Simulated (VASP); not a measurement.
# Cr (Im-3m) in VASP: a series of runs

One crystal, Cr, is run at these levels: PBE+D3(BJ); tasks: relaxation of cell and atoms, electrostatic potential.

All numbers are computed with VASP 6.6.1; they aren't measurements. Logs are shortened: lines on timing, memory, paths and dates and some standing lists are left out, and cuts for length are marked.

### 1 The crystal as given

Symmetry: Im-3m, No. 229, cubic system. Conventional cell: a = 2.800 Å, b = 2.800 Å, c = 2.800 Å, α = 90.00°, β = 90.00°, γ = 90.00°. Cr (site symmetry m-3m) has 8 Cr at 2.42 Å as nearest neighbours.

The cell was built by a generator and needn't be a form met in nature.

### 2 Relaxation of cell and atoms, PBE+D3(BJ)

INCAR reads:

```
SYSTEM = Cr
PREC = Accurate ; ENCUT = 600
EDIFF = 1E-7 ; ISMEAR = 1
SIGMA = 0.1 ; LREAL = .False.
LASPH = .True. ; NELM = 120
ALGO = Normal ; ISIF = 3
LWAVE = .False. ; LCHARG = .False.
GGA = PE ; IVDW = 12
IBRION = 2 ; NSW = 40
EDIFFG = -0.005
```

KPOINTS reads:

```
regular mesh
0
Gamma
  20 20 20
  0 0 0
```

POSCAR reads:

```
Cr
1.0
   -1.4000000000      1.4000000000      1.4000000000
    1.4000000000     -1.4000000000      1.4000000000
    1.4000000000      1.4000000000     -1.4000000000
Cr
1
Direct
    0.0000000000      0.0000000000      0.0000000000
```

Potentials or basis: VASP PAW PBE potentials, release 64 (Cr_pv).

Started as:

```sh
cat potpaw_PBE.64/Cr_pv/POTCAR > POTCAR
mpirun -np 1 vasp_std > vasp.out
```

OUTCAR:

```text
SYSTEM = Cr
   PREC = Accurate
   ENCUT = 600
   EDIFF = 1E-7
   ISMEAR = 1
   LREAL = .False.
   LASPH = .True.
   NELM = 120
   ISIF = 3
   GGA = PE
   IVDW = 12
   IBRION = 2
   NSW = 40
   EDIFFG = -0.005
 IVDW          = 12

 ion  position               nearest neighbor table
   1  0.000  0.000  0.000-

  LATTYP: Found a body centered cubic cell.
 ALAT       =     2.8000000000

  Lattice vectors:

 A1 = (  -1.4000000000,   1.4000000000,   1.4000000000)
 A2 = (   1.4000000000,  -1.4000000000,   1.4000000000)
 A3 = (   1.4000000000,   1.4000000000,  -1.4000000000)

Analysis of symmetry for initial positions (statically):
=====================================================================
 Subroutine PRICEL returns:
 Original cell was already a primitive cell.

 Routine SETGRP: Setting up the symmetry group for a
 body centered cubic supercell.

 Subroutine GETGRP returns: Found 48 space group operations
 (whereof 48 operations were pure point group operations)
 out of a pool of 48 trial point group operations.

The static configuration has the point symmetry O_h .

Analysis of symmetry for dynamics (positions and initial velocities):
=====================================================================
 Subroutine PRICEL returns:
 Original cell was already a primitive cell.

 Routine SETGRP: Setting up the symmetry group for a
 body centered cubic supercell.

 Subroutine GETGRP returns: Found 48 space group operations
 (whereof 48 operations were pure point group operations)
 out of a pool of 48 trial point group operations.

The dynamic configuration has the point symmetry O_h .

 Subroutine INISYM returns: Found 48 space group operations
 (whereof 48 operations are pure point group operations),
 and found     1 'primitive' translations

----------------------------------------------------------------------------------------

                                     Primitive cell

  volume of cell :      10.9760

  direct lattice vectors                    reciprocal lattice vectors
    -1.400000000  1.400000000  1.400000000     0.000000000  0.357142857  0.357142857
     1.400000000 -1.400000000  1.400000000     0.357142857  0.000000000  0.357142857
     1.400000000  1.400000000 -1.400000000     0.357142857  0.357142857  0.000000000

  length of vectors
     2.424871131  2.424871131  2.424871131     0.505076272  0.505076272  0.505076272

  position of ions in fractional coordinates (direct lattice)
     0.000000000  0.000000000  0.000000000

  ion indices of the primitive-cell ions
   primitive index   ion index
                 1           1

----------------------------------------------------------------------------------------

 KPOINTS: regular mesh

Automatic generation of k-mesh.
 Grid dimensions read from file:
 generate k-points for:   20   20   20

 Generating k-lattice:

  Cartesian coordinates                     Fractional coordinates (reciprocal lattice)
     0.000000000  0.017857143  0.017857143     0.050000000  0.000000000  0.000000000
     0.017857143  0.000000000  0.017857143     0.000000000  0.050000000  0.000000000
     0.017857143  0.017857143  0.000000000     0.000000000  0.000000000  0.050000000

  Length of vectors
     0.025253814  0.025253814  0.025253814

  Shift w.r.t. Gamma in fractional coordinates (k-lattice)
     0.000000000  0.000000000  0.000000000

 Subroutine IBZKPT returns following result:
 ===========================================

 Found    256 irreducible k-points:

 Following reciprocal coordinates:
            Coordinates               Weight
  0.000000  0.000000  0.000000      1.000000
  0.050000  0.000000  0.000000     12.000000
  0.100000  0.000000  0.000000     12.000000
  0.150000  0.000000  0.000000     12.000000
  0.200000  0.000000  0.000000     12.000000
  0.250000  0.000000  0.000000     12.000000
[... 16 lines left out ...]
  0.200000  0.100000 -0.000000     48.000000
  0.250000  0.100000  0.000000     48.000000
 [... further k-points ...]
   k-points           NKPTS =    256   k-points in BZ     NKDIM =    256   number of bands    NBANDS=     10
   number of dos      NEDOS =    301   number of ions     NIONS =      1
   total plane-waves  NPLWV =   8000
   dimension x,y,z NGX =    20 NGY =   20 NGZ =   20
   dimension x,y,z NGXF=    40 NGYF=   40 NGZF=   40
   ions per type =               1
   NGX,Y,Z   is equivalent  to a cutoff of  13.71, 13.71, 13.71 a.u.
   NGXF,Y,Z  is equivalent  to a cutoff of  27.42, 27.42, 27.42 a.u.
 SYSTEM =  Cr
   PREC   = accura    normal or accurate (medium, high low for compatibility)
   ISTART =      0    job   : 0-new  1-cont  2-samecut
   ICHARG =      2    charge: 1-file 2-atom 10-const
   ISPIN  =      1    spin polarized calculation?
   LNONCOLLINEAR =      F non collinear calculations
   LSORBIT =      F    spin-orbit coupling
   LASPH  =      T    aspherical Exc in radial PAW
   ENCUT  =  600.0 eV  44.10 Ry    6.64 a.u.   4.84  4.84  4.84*2*pi/ulx,y,z
   NELM   =    120;   NELMIN=  2; NELMDL= -5     # of ELM steps
   EDIFF  = 0.1E-06   stopping-criterion for ELM
   LREAL  =      F    real-space projection
   EDIFFG = -.5E-02   stopping-criterion for IOM
   NSW    =     40    number of steps for IOM
   IBRION =      2    ionic relax: 0-MD 1-quasi-New 2-CG
   NFREE  =      1    steps in history (QN), initial steepest desc. (CG)
   ISIF   =      3    stress and relaxation
   ISYM   =      2    0-nonsym 1-usesym 2-fastsym
   POTIM  = 0.5000    time-step for ionic-motion
   TEBEG  =    0.0;   TEEND  =   0.0 temperature during run
   PSTRESS=    0.0 pullay stress
   NELECT =      12.0000    total number of electrons
   NUPDOWN=      -1.0000    fix difference up-down
   EMIN   =  10.00;   EMAX   =-10.00  energy-range for DOS
   EFERMI =   0.00;   METHOD = LEGACY
   ISMEAR =     1;   SIGMA  =   0.10  broadening in eV -4-tet -1-fermi 0-gaus
   EFERMI_NEDOS =   21; number of points for ismear=-14 and -15
   IALGO  =     38    algorithm
   IMIX   =      4    mixing-type and parameters
     AMIX     =   0.40;   BMIX     =  1.00
     AMIX_MAG =   1.60;   BMIX_MAG =  1.00
  volume/ion in A,a.u.               =      10.98        74.07
  Fermi-wavevector in a.u.,A,eV,Ry     =   1.686503  3.187029 38.698964  2.844294
  Thomas-Fermi vector in A             =   2.769157
   LORBIT       =      0    0 simple, 1 ext, 2 COOP (PROOUT), +10 PAW based schemes
   GGA     = PE    functional components
   LHFCALC =     F    Hartree Fock is set to
   AEXX    =    0.0000 exact exchange contribution
   IVDW    =    12    specifies the selected vdW correction
   LEPSILON=     F    determine dielectric tensor
   LRPA    =     F    only Hartree local field effects (RPA)
 conjugate gradient relaxation of ions
 non-spin polarized calculation
 Methfessel and Paxton  Order N= 1 SIGMA  =   0.10
  energy-cutoff  :      600.00
  volume of cell :       10.98
 maximum number of plane-waves:       378
   NGX =  9   NGY =  9   NGZ =  9

--------------------------------------- Ionic step        1  -------------------------------------------

 number of electron      12.0000009 magnetization

 Free energy of the ion-electron system (eV)
  ---------------------------------------------------
  ext. energy  EPLUGINS =         0.00000000
  ---------------------------------------------------
  free energy    TOTEN  =        -9.49359264 eV

  energy without entropy =       -9.49346655  energy(sigma->0) =       -9.49355061

------------------------ aborting loop because EDIFF is reached ----------------------------------------

 Edisp (eV)   -0.52209

 E8    (eV) :    -0.2324

  FORCE on cell =-STRESS in cart. coord.  units (eV):
  Direction    XX          YY          ZZ          XY          YZ          ZX
  --------------------------------------------------------------------------------------
  -------------------------------------------------------------------------------------
  Total       0.42000     0.42000     0.42000     0.00000     0.00000    -0.00000
  in kB      61.30760    61.30760    61.30760     0.00000     0.00000    -0.00000
  external pressure =       61.31 kB  Pullay stress =        0.00 kB

 VOLUME and BASIS-vectors are now :
 -----------------------------------------------------------------------------
  energy-cutoff  :      600.00
  volume of cell :       10.98
      direct lattice vectors                 reciprocal lattice vectors
    -1.400000000  1.400000000  1.400000000     0.000000000  0.357142857  0.357142857
     1.400000000 -1.400000000  1.400000000     0.357142857  0.000000000  0.357142857
     1.400000000  1.400000000 -1.400000000     0.357142857  0.357142857  0.000000000
[... 40 lines left out ...]
 POSITION                                       TOTAL-FORCE (eV/Angst)
 -----------------------------------------------------------------------------------
      0.00000      2.85673      0.00000         0.000000      0.000000     -0.000000
 -----------------------------------------------------------------------------------
    total drift:                                0.000000      0.000000     -0.000000

  FREE ENERGIE OF THE ION-ELECTRON SYSTEM (eV)
  ---------------------------------------------------
  free  energy   TOTEN  =       -10.0057630689 eV

  energy  without entropy=      -10.0054434131  energy(sigma->0) =      -10.00565652

--------------------------------------- Ionic step        3  -------------------------------------------

 number of electron      12.0000006 magnetization

 Free energy of the ion-electron system (eV)
  ---------------------------------------------------
  ext. energy  EPLUGINS =         0.00000000
  ---------------------------------------------------
  free energy    TOTEN  =        -9.50945107 eV

  energy without entropy =       -9.50924744  energy(sigma->0) =       -9.50938319

 E-fermi :  11.4250     XC(G=0): -13.8468

 val. band max:       11.4166629927   @ k =  -0.1500   0.2000   0.1000
 cond. band min:      11.4378992048   @ k =   0.1500   0.0500   0.0000
 fundamental gap:      0.0212362120
 Fermi energy:        11.4250481025

 k-point     1 :       0.0000    0.0000    0.0000
  band No.  band energies     occupation
      1     -31.2833      2.00000
      2     -31.2833      2.00000
      3     -31.2833      2.00000
      4       3.4391      2.00000
      5      10.4519      2.00000
      6      10.4519      2.00000
      7      10.4519      2.00000
      8      12.5856     -0.00000
      9      12.5856     -0.00000
     10      18.5279      0.00000

 k-point     2 :       0.0500    0.0000    0.0000
  band No.  band energies     occupation
      1     -31.3091      2.00000
      2     -31.2911      2.00000
      3     -31.2834      2.00000
      4       3.5523      2.00000
      5      10.4071      2.00000
      6      10.4449      2.00000
      7      10.5295      2.00000
      8      12.5341     -0.00000
      9      12.5886     -0.00000
     10      18.5278      0.00000
[... 274 lines left out ...]
 k-point    24 :       0.2500    0.1000    0.0000
  band No.  band energies     occupation
      1     -31.9623      2.00000
      2     -31.5013      2.00000
      3     -31.3218      2.00000
      4       6.6640      2.00000
      5       9.3582      2.00000
      6       9.9195      2.00000
      7      12.1950     -0.00000
      8      12.8806     -0.00000
      9      13.2354     -0.00000
     10      18.5268      0.00000

 [... further k-points ...]

------------------------ aborting loop because EDIFF is reached ----------------------------------------

 Edisp (eV)   -0.51062

 E8    (eV) :    -0.2272

  FORCE on cell =-STRESS in cart. coord.  units (eV):
  Direction    XX          YY          ZZ          XY          YZ          ZX
  --------------------------------------------------------------------------------------
  -------------------------------------------------------------------------------------
  Total      -0.00492    -0.00492    -0.00492    -0.00000    -0.00000     0.00000
  in kB      -0.70346    -0.70346    -0.70346    -0.00000    -0.00000     0.00000
  external pressure =       -0.70 kB  Pullay stress =        0.00 kB

 VOLUME and BASIS-vectors are now :
 -----------------------------------------------------------------------------
  energy-cutoff  :      600.00
  volume of cell :       11.21
      direct lattice vectors                 reciprocal lattice vectors
    -1.410023949  1.410023949  1.410023949     0.000000000  0.354603906  0.354603906
     1.410023949 -1.410023949  1.410023949     0.354603906  0.000000000  0.354603906
     1.410023949  1.410023949 -1.410023949     0.354603906  0.354603906  0.000000000

 POSITION                                       TOTAL-FORCE (eV/Angst)
 -----------------------------------------------------------------------------------
      0.00000     -0.00000      0.00000        -0.000000      0.000000      0.000000
 -----------------------------------------------------------------------------------
    total drift:                                0.000000     -0.000000      0.000000

  FREE ENERGIE OF THE ION-ELECTRON SYSTEM (eV)
  ---------------------------------------------------
  free  energy   TOTEN  =       -10.0200726052 eV

  energy  without entropy=      -10.0198689709  energy(sigma->0) =      -10.02000473

 reached required accuracy - stopping structural energy minimisation
```

Wall time 27 s (1 thread of Intel Xeon 6975P-C (Granite Rapids), shared host); peak memory 0.16 GiB.

What came out:

```
Free energy                            : -10.0201 eV
Relaxed volume                         : 11.21 Å³/atom
Relaxed cell                           : a = 2.442 Å, b = 2.442 Å, c = 2.442 Å, α = 109.47°, β = 109.47°, γ = 109.47°
Space group after relaxing (to 0.05 Å) : Im-3m (No. 229)
Energy gained by relaxing              : 4.4 meV/atom
Ionic steps                            : 3
Pressure after relaxing                : -0.1 GPa
Band gap on the k mesh                 : none (metal or under the smearing width)
Dispersion energy per atom             : -0.511 eV
```

The path:
| step | energy change (eV) | largest force (eV/Å) | pressure (GPa) | volume (Å³) |
| --- | --- | --- | --- | --- |
| 1 | 0.0000 | 0.0000 | 6.13 | 10.98 |
| 2 | 0.0099 | 0.0000 | -9.94 | 11.66 |
| 3 | -0.0044 | 0.0000 | -0.07 | 11.21 |

Final structure:
```cif
data_structure
_symmetry_space_group_name_H-M 'P 1'
_symmetry_Int_Tables_number 1
_cell_length_a 2.4422
_cell_length_b 2.4422
_cell_length_c 2.4422
_cell_angle_alpha 109.471
_cell_angle_beta 109.471
_cell_angle_gamma 109.471
_cell_volume 11.21
loop_
_atom_site_label
_atom_site_type_symbol
_atom_site_fract_x
_atom_site_fract_y
_atom_site_fract_z
_atom_site_occupancy
Cr1 Cr 0.00000 0.00000 0.00000 1
```

Levels at points of the mesh, in eV from the Fermi level:
```
           k point  band 4  band 5  band 6  band 7  band 8  band 9
(0.00, 0.00, 0.00)   -7.99   -0.97   -0.97   -0.97    1.16    1.16
(0.50, 0.00, 0.00)   -4.61   -2.59    1.17    1.17    1.52    2.93
(0.50, 0.50, 0.50)   -4.52   -4.52    2.52    2.52    2.52    7.10
```

Caveat: the run has no spin polarisation; pairwise dispersion overbinds metals, which lowers pressure and volume. Spin polarisation is off, so any magnetic state and its effect on volume and gap are missing.

[end of part 1 of 2]
